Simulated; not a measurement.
# BAs: a trial structure relaxed, part 2 of 2

Where does this trial cell of BAs go when cell and atoms are let free?

DFT PBE, scalar-relativistic, plane waves, PAW. The steps go on from the part before.

**4. Final relaxation**

The end of the coarse run is made exact in the group found at a tolerance of 0.06 Å and reduced to its primitive cell.

The input, input.yaml:

```yaml
crystal:
  lattice:
    - [8.7160643933, 0.0, 0.0]
    - [-4.3580321966, 7.5483331856, 0.0]
    - [0.0, 0.0, 3.2916957559]
  atoms:
    - { symbol: B, position: [0.5333654805, 0.066730961, 0.0] }
    - { symbol: B, position: [0.933269039, 0.4666345195, 0.0] }
    - { symbol: B, position: [0.5333654805, 0.4666345195, 0.0] }
    - { symbol: B, position: [0.3333333333, 0.6666666667, 0.5] }
    - { symbol: As, position: [0.4655333973, 0.9310667946, 0.5] }
    - { symbol: As, position: [0.0689332054, 0.5344666027, 0.5] }
    - { symbol: As, position: [0.4655333973, 0.5344666027, 0.5] }
    - { symbol: As, position: [0.6666666667, 0.3333333333, 0.0] }
basis:
  ecutwfc: 420
kpoints:
  mp_grid: { grid: [6, 6, 12] }
hamiltonian:
  xc: pbe
scf:
  occupations: { method: gaussian, width: 0.1 }
output:
  forces: true
  stress: true
  eigenvalues: true
relax:
  adjacent_minimum: "off"
  f_tol: 0.01
  max_steps: 80
  cell: { stress_tol: 0.05 }
```

Started as:

```
dft run input.yaml --threads 1 --pin off --max-ram 2560MiB --backend cpu --events-out ev --progress --plain --runs-dir out
```

Output:

```text
Warning: RAYON_NUM_THREADS=1 ignored (pool sized by the plan → 1); use --threads N
Engine: dft, x86_64-unknown-linux-gnu
Pseudopotentials: kind: paw
Pseudopotential: B, paw, valence charge 3, recommended cutoff 420 eV (normal), B.paw
Pseudopotential: As, paw, valence charge 15, recommended cutoff 420 eV (normal), As.paw
Functional definition: PBE
  parameter kappa = 0.804
  parameter beta = 0.06672455060314922
  exchange = pbe_x(kappa = kappa, mu = beta*pi^2/3)
  correlation = pbe_c(beta = beta)
Crystal: 8 atoms, lattice volume = 216.566 Å³
Basis set: ecut = 420 eV, 4241 PW (Γ), exchange–correlation on 120×120×48 points (8 copies of the dense FFT grid, shifted against one another)
Bands: 44, of which v1, the nominal top of the filled ones, is band 36 counted from 1 (35 counted from 0)
Symmetry: 12 space group operations
Space group: P-6m2 (ITA 187), of the structure as read, at distance tolerance 6.0e-5 Å
k-points: 49 of 432 (time reversal used)
Non-local potential: B, projectors of the file, l = 0: 2, l = 1: 2, l = 2: 1
Non-local potential: As, projectors of the file, l = 0: 2, l = 1: 2, l = 2: 3, l = 3: 1
PAW form: soft (Blöchl's): semilocal exchange-correlation on the pseudo side does not see the compensation charge
PAW one-centre angular grid: B, 110 points (default); XC on 64 Gauss nodes
PAW one-centre angular grid: As, 590 points (default); XC on 64 Gauss nodes
Initial density: superposition of atomic densities (neutral atoms: chi_scale 0, normalization atom), corrected by the library's trained network
Initial wavefunctions: pseudopotential atomic-orbital guess
Functional: x = pbe(κ = 0.804, μ = 0.2195149727645171), c = pbe(β = 0.06672455060314922)
SCF iter   1: F=—  HF=-20043.670724 eV  |F-HF|=—  |Δ(HF+E_count)|=         —  Δρ=5.02e-3  dr2=1.51e-1  ethr=1.77e-3  ⟨swp⟩=6.7  Hψ=8690  notcnv=0
preconditioner: auto → none  [metal: Δε(μ)=0.059 eV  Ē_g=9.171 eV  σ=0.100 eV  W_gap=0.33  n_scr=44 (ndim 8)  ℏωp=14.3 eV  f_vac=0.348  D(μ)=0.73/eV (n_scr^D=0)  sad-step TF]
SCF iter   2: F=—  HF=-20043.653083 eV  |F-HF|=—  |Δ(HF+E_count)|=   1.76e-2  Δρ=2.57e-3  dr2=4.56e-2  ethr=2.09e-4  ⟨swp⟩=1.4  Hψ=2572  notcnv=0  defer=15
preconditioner: auto → Resta (q_TF=auto, 2.271 Å⁻¹)  ε∞=3.4  [insulator: Δε(μ)=0.122 eV  Ē_g=9.178 eV  σ=0.100 eV  W_gap=0.60  n_scr=44 (ndim 8)  ℏωp=14.3 eV  f_vac=0.347  D(μ)=0.57/eV (n_scr^D=0)  ε∞_Penn≈3.4]
SCF iter   3: F=—  HF=-20043.647550 eV  |F-HF|=—  |Δ(HF+E_count)|=   5.53e-3  Δρ=6.94e-4  dr2=2.25e-3  ethr=6.34e-5  ⟨swp⟩=2.0  Hψ=2588  notcnv=0  defer=15
SCF iter   4: F=—  HF=-20043.647775 eV  |F-HF|=—  |Δ(HF+E_count)|=   2.26e-4  Δρ=3.00e-4  dr2=7.62e-4  ethr=3.13e-6  ⟨swp⟩=2.0  Hψ=3872  notcnv=0  defer=15
SCF iter   5: F=—  HF=-20043.647739 eV  |F-HF|=—  |Δ(HF+E_count)|=   3.61e-5  Δρ=1.40e-4  dr2=9.54e-5  ethr=1.06e-6  ⟨swp⟩=2.0  Hψ=3875  notcnv=0  defer=15
SCF iter   6: F=—  HF=-20043.647795 eV  |F-HF|=—  |Δ(HF+E_count)|=   5.61e-5  Δρ=4.31e-5  dr2=1.42e-5  ethr=1.32e-7  ⟨swp⟩=2.5  Hψ=3110  notcnv=0  defer=47
SCF iter   7: F=—  HF=-20043.647785 eV  |F-HF|=—  |Δ(HF+E_count)|=   9.82e-6  Δρ=1.85e-5  dr2=4.16e-6  ethr=1.97e-8  ⟨swp⟩=2.0  Hψ=3810  notcnv=0  defer=52
SCF iter   8: F=—  HF=-20043.647780 eV  |F-HF|=—  |Δ(HF+E_count)|=   4.93e-6  Δρ=8.17e-6  dr2=6.39e-7  ethr=5.77e-9  ⟨swp⟩=3.0  Hψ=3954  notcnv=0  defer=54
SCF iter   9: F=-20043.647779 eV  HF=-20043.647780 eV  |F-HF|=5.97e-8  |Δ(HF+E_count)|=   9.50e-7  Δρ=2.70e-6  dr2=3.50e-8  ethr=1.39e-10  ⟨swp⟩=9.6  Hψ=10431  notcnv=0
SCF 1 converged in 9 iterations: F = -20043.647779 eV  dr2 = 3.50e-8
relax step   1: F+E_penalty+E_count = -20043.64777944 eV  Δ(F+E_penalty+E_count) = +0.000e0 eV  max|allowed force component| = 2.659e-1 eV/Å  Δτ_max = 0.0000 Å  P = -0.154 GPa  Ω = 216.566 Å³  (9 SCF iters, dr2 threshold 1.00e-7 eV, accepted)
Crystal: 8 atoms, lattice volume = 216.313 Å³
Initial density: handed on by an earlier stage of this run
Initial wavefunctions: those handed on with the density
iter 1 solved again at ethr=2.02e-6 eV; its pass at ethr=3.10e-3 eV (dr2=1.46e-3 eV) is discarded
SCF iter   1: F=—  HF=-20043.651649 eV  |F-HF|=—  |Δ(HF+E_count)|=         —  Δρ=6.47e-4  dr2=1.41e-3  ethr=2.02e-6  ⟨swp⟩=2.0  Hψ=8379  notcnv=0
preconditioner: auto → Resta (q_TF=auto, 2.271 Å⁻¹)  ε∞=3.4  [insulator: Δε(μ)=0.114 eV  Ē_g=9.185 eV  σ=0.100 eV  W_gap=0.57  n_scr=44 (ndim 8)  ℏωp=14.3 eV  f_vac=0.346  D(μ)=0.62/eV (n_scr^D=0)  ε∞_Penn≈3.4  vacuum switching on, ρ_ref=6.1e-3 e/Å³]
SCF iter   2: F=—  HF=-20043.651419 eV  |F-HF|=—  |Δ(HF+E_count)|=   2.31e-4  Δρ=2.16e-4  dr2=2.36e-4  ethr=1.96e-6  ⟨swp⟩=2.0  Hψ=2686  notcnv=0
SCF iter   3: F=—  HF=-20043.651437 eV  |F-HF|=—  |Δ(HF+E_count)|=   1.81e-5  Δρ=1.47e-4  dr2=3.66e-5  ethr=3.27e-7  ⟨swp⟩=2.0  Hψ=2421  notcnv=0
SCF iter   4: F=—  HF=-20043.651432 eV  |F-HF|=—  |Δ(HF+E_count)|=   4.90e-6  Δρ=3.83e-5  dr2=3.93e-6  ethr=5.09e-8  ⟨swp⟩=2.2  Hψ=2873  notcnv=0
SCF iter   5: F=-20043.651431 eV  HF=-20043.651431 eV  |F-HF|=1.71e-8  |Δ(HF+E_count)|=   6.20e-7  Δρ=8.24e-6  dr2=3.33e-7  ethr=1.11e-9  ⟨swp⟩=7.3  Hψ=9628  notcnv=0
SCF 2 converged in 5 iterations: F = -20043.651431 eV  dr2 = 3.33e-7
relax step   2: F+E_penalty+E_count = -20043.65143112 eV  Δ(F+E_penalty+E_count) = -3.652e-3 eV  max|allowed force component| = 7.997e-2 eV/Å  Δτ_max = 0.0078 Å  P = -0.067 GPa  Ω = 216.313 Å³  energy of the carried Pulay correction = +7.988e-5 eV  (5 SCF iters, dr2 threshold 8.00e-7 eV, accepted)
Crystal: 8 atoms, lattice volume = 216.170 Å³
iter 1 solved again at ethr=1.10e-6 eV; its pass at ethr=3.10e-3 eV (dr2=7.92e-4 eV) is discarded
SCF iter   1: F=—  HF=-20043.652152 eV  |F-HF|=—  |Δ(HF+E_count)|=         —  Δρ=4.31e-4  dr2=8.25e-4  ethr=1.10e-6  ⟨swp⟩=2.9  Hψ=9811  notcnv=0
preconditioner: auto → Resta (q_TF=auto, 2.272 Å⁻¹)  ε∞=3.4  [insulator: Δε(μ)=0.105 eV  Ē_g=9.191 eV  σ=0.100 eV  W_gap=0.54  n_scr=44 (ndim 8)  ℏωp=14.3 eV  f_vac=0.347  D(μ)=0.65/eV (n_scr^D=0)  ε∞_Penn≈3.4  vacuum switching on, ρ_ref=6.1e-3 e/Å³]
SCF iter   2: F=—  HF=-20043.652009 eV  |F-HF|=—  |Δ(HF+E_count)|=   1.44e-4  Δρ=1.29e-4  dr2=1.20e-4  ethr=1.10e-6  ⟨swp⟩=2.0  Hψ=2716  notcnv=0
SCF iter   3: F=—  HF=-20043.652041 eV  |F-HF|=—  |Δ(HF+E_count)|=   3.29e-5  Δρ=8.47e-5  dr2=1.38e-5  ethr=1.67e-7  ⟨swp⟩=2.0  Hψ=2445  notcnv=0
SCF iter   4: F=—  HF=-20043.652039 eV  |F-HF|=—  |Δ(HF+E_count)|=   2.67e-6  Δρ=2.07e-5  dr2=1.48e-6  ethr=1.92e-8  ⟨swp⟩=2.4  Hψ=3391  notcnv=0
SCF iter   5: F=-20043.652038 eV  HF=-20043.652038 eV  |F-HF|=3.15e-8  |Δ(HF+E_count)|=   3.18e-7  Δρ=5.31e-6  dr2=1.59e-7  ethr=5.55e-10  ⟨swp⟩=7.2  Hψ=9364  notcnv=0
SCF 3 converged in 5 iterations: F = -20043.652038 eV  dr2 = 1.59e-7
relax step   3: F+E_penalty+E_count = -20043.65203847 eV  Δ(F+E_penalty+E_count) = -6.073e-4 eV  max|allowed force component| = 3.044e-3 eV/Å  Δτ_max = 0.0025 Å  P = +0.014 GPa  Ω = 216.170 Å³  energy of the carried Pulay correction = +1.252e-4 eV  (5 SCF iters, dr2 threshold 4.00e-7 eV, accepted)
Crystal: 8 atoms, lattice volume = 216.197 Å³
iter 1 solved again at ethr=2.22e-8 eV; its pass at ethr=3.10e-3 eV (dr2=1.60e-5 eV) is discarded
SCF iter   1: F=—  HF=-20043.652006 eV  |F-HF|=—  |Δ(HF+E_count)|=         —  Δρ=5.68e-5  dr2=1.68e-5  ethr=2.22e-8  ⟨swp⟩=2.1  Hψ=9698  notcnv=0
preconditioner: auto → Resta (q_TF=auto, 2.271 Å⁻¹)  ε∞=3.4  [insulator: Δε(μ)=0.113 eV  Ē_g=9.189 eV  σ=0.100 eV  W_gap=0.57  n_scr=44 (ndim 8)  ℏωp=14.3 eV  f_vac=0.347  D(μ)=0.62/eV (n_scr^D=0)  ε∞_Penn≈3.4  vacuum switching on, ρ_ref=6.1e-3 e/Å³]
SCF iter   2: F=—  HF=-20043.652007 eV  |F-HF|=—  |Δ(HF+E_count)|=   1.32e-6  Δρ=2.08e-5  dr2=2.24e-6  ethr=2.22e-8  ⟨swp⟩=2.0  Hψ=2715  notcnv=0
SCF iter   3: F=—  HF=-20043.652051 eV  |F-HF|=—  |Δ(HF+E_count)|=   4.36e-5  Δρ=1.22e-5  dr2=2.39e-7  ethr=3.11e-9  ⟨swp⟩=2.0  Hψ=2456  notcnv=0
SCF iter   4: F=—  HF=-20043.652051 eV  |F-HF|=—  |Δ(HF+E_count)|=   2.08e-8  Δρ=3.20e-6  dr2=2.10e-8  ethr=3.31e-10  ⟨swp⟩=2.4  Hψ=3326  notcnv=0
SCF iter   5: F=-20043.652051 eV  HF=-20043.652051 eV  |F-HF|=4.80e-10  |Δ(HF+E_count)|=   1.23e-9  Δρ=7.55e-7  dr2=1.48e-9  ethr=1.42e-11  ⟨swp⟩=5.9  Hψ=8586  notcnv=0
SCF 4 converged in 5 iterations: F = -20043.652051 eV  dr2 = 1.48e-9
relax step   4: F+E_penalty+E_count = -20043.65205081 eV  Δ(F+E_penalty+E_count) = -1.234e-5 eV  max|allowed force component| = 4.488e-4 eV/Å  Δτ_max = 0.0004 Å  P = +0.001 GPa  Ω = 216.197 Å³  energy of the carried Pulay correction = +1.168e-4 eV  (5 SCF iters, dr2 threshold 1.02e-8 eV, accepted)
Initial wavefunctions: pseudopotential atomic-orbital guess (no wavefunctions were taken with the density)
iter 1 solved again at ethr=6.56e-8 eV; its pass at ethr=3.10e-3 eV (dr2=4.73e-5 eV) is discarded
SCF iter   1: F=—  HF=-20043.651882 eV  |F-HF|=—  |Δ(HF+E_count)|=         —  Δρ=2.25e-6  dr2=2.69e-9  ethr=6.56e-8  ⟨swp⟩=4.2  Hψ=15097  notcnv=0
eigensolver tolerance schedule: the retry pair's looser diagonalisation over-reported the residual by 17548.58 of it (diagonalisation noise at 0.59 of the residual, at the tolerance the schedule requests for it); recorded, not acted on — ethr = c·dr2/N_el stays at c = 1.0e-1
preconditioner: auto → Resta (q_TF=auto, 2.271 Å⁻¹)  ε∞=3.4  [insulator: Δε(μ)=0.112 eV  Ē_g=9.189 eV  σ=0.100 eV  W_gap=0.56  n_scr=44 (ndim 8)  ℏωp=14.3 eV  f_vac=0.347  D(μ)=0.62/eV (n_scr^D=0)  ε∞_Penn≈3.4  vacuum switching on, ρ_ref=6.1e-3 e/Å³]
SCF iter   2: F=—  HF=-20043.651931 eV  |F-HF|=—  |Δ(HF+E_count)|=   4.87e-5  Δρ=1.27e-6  dr2=1.20e-9  ethr=3.74e-12  ⟨swp⟩=3.3  Hψ=4703  notcnv=0
SCF iter   3: F=—  HF=-20043.651931 eV  |F-HF|=—  |Δ(HF+E_count)|=   2.78e-9  Δρ=5.30e-7  dr2=3.70e-10  ethr=1.67e-12  ⟨swp⟩=2.0  Hψ=2741  notcnv=0
SCF iter   4: F=—  HF=-20043.651931 eV  |F-HF|=—  |Δ(HF+E_count)|=  5.38e-10  Δρ=1.10e-7  dr2=1.00e-10  ethr=1.00e-12  ⟨swp⟩=2.0  Hψ=2579  notcnv=0
SCF iter   5: F=-20043.651931 eV  HF=-20043.651931 eV  |F-HF|=1.09e-11  |Δ(HF+E_count)|=    0.00e0  Δρ=6.61e-8  dr2=9.66e-12  ethr=1.00e-12  ⟨swp⟩=6.2  Hψ=7710  notcnv=0
SCF 5 converged in 5 iterations: F = -20043.651931 eV  dr2 = 9.66e-12
relax step   5: F+E_penalty+E_count = -20043.65193054 eV  Δ(F+E_penalty+E_count) = +1.203e-4 eV  max|allowed force component| = 4.470e-4 eV/Å  Δτ_max = 0.0000 Å  P = +0.000 GPa  Ω = 216.197 Å³  stress off target by 8.99e-4 GPa  SCF on the basis re-selected at this cell (its energy is not comparable with the rows above)  (5 SCF iters)
basis re-selected at this cell: Δ(F+E_penalty+E_count) = +1.203e-4 eV, ΔP = -0.001 GPa vs the last step (what re-selecting the basis moved, of the pressure what is left beyond the Pulay correction that the steps carried, after the strain that the cell walked since its last selection, with what the two solves' SCF thresholds leave and, on support functions, any second-order correction that the steps lacked; it is no measure of the basis error at this ecutwfc). This SCF's stress stands 8.99e-4 GPa from its target on what of the cell is left free (relax.cell.stress_tol is 5.00e-2 GPa) and its largest allowed force component is 4.47e-4 eV/Å (relax.f_tol is 1.00e-2 eV/Å): within both
SCF converged after 5 iterations
Free energy (F): -20043.651931 eV
Harris-Foulkes:  -20043.651931 eV  (|F-HF|=1.09e-11)
Internal energy: -20043.648822 eV  (E = F + TS)
E sigma→0 (E₀):  -20043.650376 eV
Entropy (-TS):   -0.003109 eV (-0.389 meV/atom)
Fermi energy:    3.209767 eV
--- Per-component energies (eV) ---
  E_band       = -1394.761161
  E_kinetic    = 594.688485
  E_local      = -12853.444460  (includes V_loc(G=0)·N_el)
  E_nonlocal   = -2629.797713
  E_hartree    = 6522.277540
  E_xc         = -438.095225
  E_vxc        = -460.052641  (∫ρ·V_xc dr)
  E_paw        = -7660.217879  (= ΣΔE_a)
  E_vpaw       = 909.290322  (= ΣTr[D̂ρ^β])
  E_aug_tail   = 0.000020  (compensation charges beyond the density's cutoff)
  E_ewald      = -3579.059589
  E_smearing   = -0.003109  (= −TS)
  E_closure    = -0.000000  (closes the sum)
  Σ components = -20043.651931   (vs F -20043.651931, Δ=0.00e0)
--- Forces (eV/Å), atoms counted from 1 ---
  atom   1  B     -0.00000000    -0.00032718     0.00000000
  atom   2  B      0.00028335     0.00016359     0.00000000
  atom   3  B     -0.00028335     0.00016359     0.00000000
  atom   4  B     -0.00000000    -0.00000000     0.00000000
  atom   5  As    -0.00000000    -0.00044698     0.00000000
  atom   6  As     0.00038710     0.00022349     0.00000000
  atom   7  As    -0.00038710     0.00022349     0.00000000
  atom   8  As    -0.00000000    -0.00000000     0.00000000
  max |Σ_I F_I| component: 9.08e-17 eV/Å
--- Stress (GPa, compression-positive) ---
        0.000899      -0.000000       0.000000
       -0.000000       0.000899       0.000000
        0.000000       0.000000      -0.000643
  P = ⅓ Tr σ = 0.0004 GPa (0.004 kbar)
--- Band table (eV; the first three rows and the last of 49) ---
  k-point 0: bands = ["-32.8583", "-32.8237", "-32.8237", "-32.8031", "-32.8031", "-32.4275", "-32.4268", "-32.4268", "-32.3938", "-32.3938", "-32.3921", "-32.3900", "-32.3891", "-32.3891", "-32.3891", "-32.3886", "-32.3884", "-32.3884", "-32.3874", "-32.3874", "-10.8043", "-9.6396", "-9.6396", "-9.0729", "-4.2242", "-3.6722", "-3.6722", "-0.0573", "-0.0573", "0.2534", "0.2534", "0.2737", "0.8255", "0.8255", "0.9515", "4.4433", "5.4099", "5.8293", "5.8293", "6.2559", "6.4451", "6.6807", "7.1790", "7.1790"]
  k-point 1: bands = ["-32.8575", "-32.8239", "-32.8239", "-32.8031", "-32.8031", "-32.4270", "-32.4263", "-32.4263", "-32.3937", "-32.3937", "-32.3915", "-32.3900", "-32.3894", "-32.3894", "-32.3891", "-32.3888", "-32.3886", "-32.3886", "-32.3866", "-32.3866", "-10.7326", "-9.5652", "-9.5652", "-9.0242", "-4.1878", "-3.6328", "-3.6328", "-0.2129", "-0.0330", "-0.0330", "0.2519", "0.2519", "0.4167", "0.4167", "1.0400", "3.8997", "5.4909", "5.7962", "5.7962", "5.9925", "6.3740", "7.2676", "7.7448", "7.7448"]
  k-point 2: bands = ["-32.8554", "-32.8245", "-32.8245", "-32.8030", "-32.8030", "-32.4257", "-32.4249", "-32.4249", "-32.3935", "-32.3935", "-32.3911", "-32.3902", "-32.3902", "-32.3897", "-32.3892", "-32.3892", "-32.3889", "-32.3888", "-32.3847", "-32.3847", "-10.5208", "-9.3452", "-9.3452", "-8.8893", "-4.0911", "-3.5468", "-3.5468", "-1.2791", "-0.6574", "-0.6574", "0.0154", "0.0154", "0.4975", "0.4975", "1.3040", "2.7958", "4.9920", "5.6509", "5.6509", "5.7474", "6.6482", "7.7559", "8.6183", "8.6183"]
  k-point 48: bands = ["-32.8467", "-32.8270", "-32.8270", "-32.8028", "-32.8028", "-32.4217", "-32.4207", "-32.4206", "-32.3934", "-32.3934", "-32.3929", "-32.3927", "-32.3927", "-32.3926", "-32.3910", "-32.3910", "-32.3886", "-32.3793", "-32.3756", "-32.3756", "-8.8033", "-8.7790", "-7.9324", "-7.8574", "-5.2255", "-5.0395", "-3.9617", "-3.5427", "-1.9628", "-1.5592", "-1.1715", "-1.0918", "1.0414", "2.3142", "2.5261", "2.9573", "3.2780", "3.5130", "3.6296", "4.0780", "6.1340", "6.2858", "8.0603", "9.1460"]
--- Relaxed structure (4 steps of the walk, 4 accepted, 1 SCFs on fresh bases) ---
  F+E_penalty+E_count = -20043.65193054 eV   max|allowed force component| = 4.470e-4 eV/Å   (the final SCF, on the basis selected at the relaxed cell)
  cell:  # Å, volume = 216.1966 Å³
    - [8.711837610232516, -2.8853114059938086e-11, 0.0]
    - [-4.35591880509127, 7.544672684120501, 0.0]
    - [0.0, 0.0, 3.289263193255484]
  atoms:
    - { symbol: B, position: [0.5334250979944931, 0.06685019598898662, 0.0] }
    - { symbol: B, position: [0.9331498040110132, 0.46657490200550666, 0.0] }
    - { symbol: B, position: [0.5334250979944932, 0.46657490200550666, 0.0] }
    - { symbol: B, position: [0.3333333333333332, 0.6666666666666666, 0.4999999999999999] }
    - { symbol: As, position: [0.466210005604835, 0.93242001120967, 0.4999999999999999] }
    - { symbol: As, position: [0.06757998879032978, 0.5337899943951648, 0.4999999999999999] }
    - { symbol: As, position: [0.46621000560483505, 0.5337899943951648, 0.4999999999999999] }
    - { symbol: As, position: [0.6666666666666666, 0.33333333333333326, 0.0] }
```

It took 5.8 min on 1 thread of Intel Xeon at 2.50GHz (Skylake/Cascade Lake), shared host; peak memory 0.66 GiB.

Relaxation path:

| step | E - E(step 1) (eV/cell) | largest force component (eV/Å) | pressure (GPa) | volume (Å³) |
| --- | --- | --- | --- | --- |
| 1 | 0.0000 | 0.2659 | -0.15 | 216.57 |
| 2 | -0.0037 | 0.0800 | -0.07 | 216.31 |
| 3 | -0.0043 | 0.0030 | 0.01 | 216.17 |
| 4 | -0.0043 | 0.0004 | 0.00 | 216.20 |
| 5 | -0.0042 | 0.0004 | 0.00 | 216.20 |

Step 1 is the start. Step 5 repeats the geometry before it on a plane-wave basis chosen anew for that cell, so its energy need not be comparable with the rows above.

|  | before | after | change |
| --- | --- | --- | --- |
| a (Å) | 8.716 | 8.712 | 0.0 % |
| b (Å) | 8.716 | 8.712 | 0.0 % |
| c (Å) | 3.292 | 3.289 | -0.1 % |
| volume (Å³/atom) | 27.07 | 27.02 | -0.2 % |
| shortest distance (Å) | 1.938 | 1.932 | -0.3 % |
| space group (0.01 Å) | P-6m2 | P-6m2 | same |

The run keeps the 12 symmetry operations of the start, so it could not have lowered the symmetry.

**5. A further run, with the input changed**

The input, input.yaml:

```yaml
crystal:
  lattice:
    - [8.7118376102, 0.0, 0.0]
    - [-4.3559188051, 7.5446726841, 0.0]
    - [0.0, 0.0, 3.2892631933]
  atoms:
    - { symbol: B, position: [0.533425098, 0.066850196, 0.0] }
    - { symbol: B, position: [0.933149804, 0.466574902, 0.0] }
    - { symbol: B, position: [0.533425098, 0.466574902, 0.0] }
    - { symbol: B, position: [0.3333333333, 0.6666666667, 0.5] }
    - { symbol: As, position: [0.4662100056, 0.9324200112, 0.5] }
    - { symbol: As, position: [0.0675799888, 0.5337899944, 0.5] }
    - { symbol: As, position: [0.4662100056, 0.5337899944, 0.5] }
    - { symbol: As, position: [0.6666666667, 0.3333333333, 0.0] }
basis:
  ecutwfc: 420
kpoints:
  mp_grid: { grid: [6, 6, 12] }
hamiltonian:
  xc: pbe96
scf:
  occupations: { method: gaussian, width: 0.1 }
  max_iter: 100
output:
  forces: true
  eigenvalues: true
  stress: true
```

Started as:

```
dft run input.yaml --threads 1 --pin off --max-ram 2560MiB --backend cpu --events-out ev --progress --plain --runs-dir out
```

Output:

```text
Error: YAML parse error: error: line 20 column 7: hamiltonian.xc: unknown variant `pbe96`, expected one of `lda`, `lda-pw`, `pw92`, `pbe`, `pbesol`, `rpbe`, `revpbe`, `blyp`, `pbe0`, `revpbe0`, `b3lyp`, `b3lyp5`, `hse06`, `wpbeh`, `hiss`, `lc_wpbe`, `cam_b3lyp`, `hf`, `r2scan`, `r2scanh`, `r2scan0`, `r2scan50`
  --> <input>:20:7
   |
18 |   mp_grid: { grid: [6, 6, 12] }
19 | hamiltonian:
20 |   xc: pbe96
   |       ^ hamiltonian.xc: unknown variant `pbe96`, expected one of `lda`, `lda-pw`, `pw92`, `pbe`, `pbesol`, `rpbe`, `revpbe`, `blyp`, `pbe0`, `revpbe0`, `b3lyp`, `b3lyp5`, `hse06`, `wpbeh`, `hiss`, `lc_wpbe`, `cam_b3lyp`, `hf`, `r2scan`, `r2scanh`, `r2scan0`, `r2scan50`
21 | scf:
22 |   occupations: { method: gaussian, width: 0.1 }
   |
```

Run time: 0.05 s. Hardware: 1 thread of Intel Xeon at 2.50GHz (Skylake/Cascade Lake), shared host; peak memory 0.027 GiB.

**6. What went wrong**

The program refused the input before any cycle. Its message: «line 20 column 7: hamiltonian.xc: unknown variant `pbe96`, expected one of `lda`, `lda-pw`, `pw92`, `pbe`, `pbesol`, `rpbe`, `revpbe`, `blyp`, ...»

The suspect setting: hamiltonian.xc is pbe96. No functional of that name is defined in this program.

Fix: set hamiltonian.xc to pbe. Any name on the list would pass the check; a listed functional of a like name need not be the same functional.

**7. Outcome**

The summary covers parts 1 to 2. Changes of volume or cell count from the first structure of part 1.

| quantity | value |
| --- | --- |
| symmetry at the end (tolerance 0.05 Å) | space group P-6m2 (No. 187) |
| conventional cell | a = 8.712 Å, b = 8.712 Å, c = 3.289 Å, α = 90.00°, β = 90.00°, γ = 120.00° |
| volume | 27.02 Å³/atom |
| energy over the elements | +0.57 eV/atom |
| gap on the mesh | none (metal) |

What this shows: The space group P-6m2 (No. 187) is kept, and the volume per atom grows by 5.4 % from the first guess. With a positive formation energy it can't be a ground state. No finished test with a distortion of lower symmetry is shown, so the end may be a saddle point.
